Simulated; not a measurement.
The cell is fluorite HgF₂; cell and atoms were relaxed with r2SCAN. The symmetry is Fm-3m (No. 225, cubic); conventional cell a = 5.547 Å, 14.22 Å³ an atom. Hg is surrounded by 8 F at 2.40 Å; F is surrounded by 4 Hg at 2.40 Å.

The questions ask for values computed with a PAW code on this geometry. Non-magnetic throughout; all numbers are computed.

Given (8×8×8 mesh): The PBE gap is direct at Γ: 0.94 eV.

**Question.** What does PBE+SOC give for the gap (8×8×8 mesh)?

**Answer.** PBE+SOC gives a direct gap of 0.53 eV at Γ. The gap differs by -0.41 eV from PBE's.

**Question.** Estimate the gap with DDH-PBE0 on 6×6×6.

**Answer.** DDH-PBE0 gives a direct gap of 3.76 eV at Γ. The share of exact exchange is 0.261. The gap differs by +2.82 eV from PBE's.

**Question.** Order these levels by the gap that they give, smallest first.
A. r2SCAN
B. Hartree-Fock
C. PBE
D. PBE0
E. LDA
F. LC-ωPBE
G. DDH-PBE0
H. HSE06

**Answer.** E (0.70 eV), C (0.94 eV), A (1.50 eV), H (2.90 eV), D (3.64 eV), G (3.76 eV), F (8.42 eV), B (12.76 eV).

**Question.** Roughly how does the cost of the PBE0 run (6×6×6) compare with r2SCAN's (8×8×8)?

**Answer.** About 22 times as much (2.8 core-minutes against 8 core-seconds, on 2 threads of Arm Neoverse N1, on a shared host).

**Question.** What are ε∞ and the Born charges with PBE?

**Answer.** ε∞: 3.83 in all directions. Born charges, averaged over directions: Hg +2.74, F -1.37 e.

**Question.** Relaxed again with PBEsol, is the cell stable at the zone centre, and where do its optical modes lie?

**Answer.** All optical modes at Γ are real, from 186 to 235 cm⁻¹ without the longitudinal term; this says nothing of other wave vectors. With the long-range field the highest mode reaches 321 cm⁻¹. By the program's warning the force constants, and with them frequencies and ε⁰, aren't converged on this mesh.

Only the levels marked +SOC include spin-orbit coupling.

The meshes of the hybrids are coarse, so their gaps aren't converged to the digits shown.
